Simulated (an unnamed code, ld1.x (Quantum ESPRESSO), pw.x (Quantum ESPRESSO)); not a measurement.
Os (bcc): variants of one PAW potential in the solid

Os, PAW, made with ld1.x (Quantum ESPRESSO) 7.5 (PBEsol, scalar-relativistic). Core [Xe] 4f14, reference 5d6 6s2 6p0. Waves: 6s (bound): rcut 1.95, rcutus 2.55 bohr; 6s channel at 2.4 Ry: rcut 1.95, rcutus 2.55 bohr; 6p (bound, empty): rcut 2.10, rcutus 2.85 bohr; 6p channel at 4.05 Ry: rcut 2.10, rcutus 2.85 bohr; 5d (bound): rcut 2.00, rcutus 2.70 bohr; 5d channel at 0.85 Ry: rcut 2.00, rcutus 2.70 bohr. Local part: all-electron potential smoothed inside 2.75 bohr (lloc = -1). Core correction: Bessel-smoothed model core, default radius (core density twice the valence density). Augmentation charge: BESSEL, radius 1.65 bohr.

Crystal test: bcc Os in pw.x 7.5, no spin, 15³ k-points, Fermi–Dirac smearing 0.01 Ry, cutoffs set for each file from its atomic test. The reference is all-electron LAPW (unnamed code) with the same functional, mesh and smearing; V0 and B0 come from Birch–Murnaghan fits to the pressures at five volumes. Errors are pseudo minus all-electron; Δ is the rms difference of the E(V) curves that follow from these fits, minima aligned, over ±6 % about the mean V0. Mesh and smearing are coarse, so the numbers serve the comparison and aren't converged zero-temperature values; the lattice is a test structure that the element need not adopt.

All-electron: a0 = 3.063 Å (V0 = 14.37 Å³/atom), B0 = 379.8 GPa.

Base: The largest radius (2.85 bohr) exceeds half the bond length (2.51 bohr), so the spheres overlap, which is one possible source of error among others. This is a poor potential for the solid. Atomic configuration tests: 1 of 7 tests not solved or not reliable.

| change | cutoffs (Ry) | pw.x | a0 (Å) | a0 error (%) | B0 error (%) | Δ (meV/atom) | mean pressure error (GPa) |
| --- | --- | --- | --- | --- | --- | --- | --- |
| base | 40/320 | converged | 3.082 | +0.61 | +1.3 | 22.4 | +7.53 |
| waves 5d (bound): rcut 2.00, rcutus 3.04 bohr; 5d channel at 0.85 Ry: rcut 2.00, rcutus 3.04 bohr | 40/320 | converged | 3.090 | +0.90 | -2.9 | 32.1 | +10.74 |
| reference 5d6 6s0 6p0 | 40/320 | converged | 3.085 | +0.72 | -1.0 | 26.1 | +8.75 |
| local potential all-electron potential smoothed inside 2.10 bohr (lloc = -1) | 40/320 | failed after 1 of 5 volumes (cdiaghg: S matrix not positive definite) | – | – | – | – | – |
| waves 6p (bound): rcut 2.10, rcutus 3.72 bohr; 6p channel at 4.05 Ry: rcut 2.10, rcutus 3.72 bohr | 40/320 | converged | 3.072 | +0.28 | -1.3 | 9.9 | +3.15 |
| wave 6s channel at 2.4 Ry: rcut 1.95, rcutus 2.55 bohr becomes 6s channel at 1.29 Ry: rcut 1.95, rcutus 2.55 bohr | 40/320 | converged | 3.082 | +0.61 | +1.3 | 22.6 | +7.60 |

Time and hardware: 6 of the runs behind this took 2.3 to 3.6 s of wall time each (median 2.4 s), on one thread of Arm Neoverse V1. The hosts were shared with other jobs, which can slow a run.
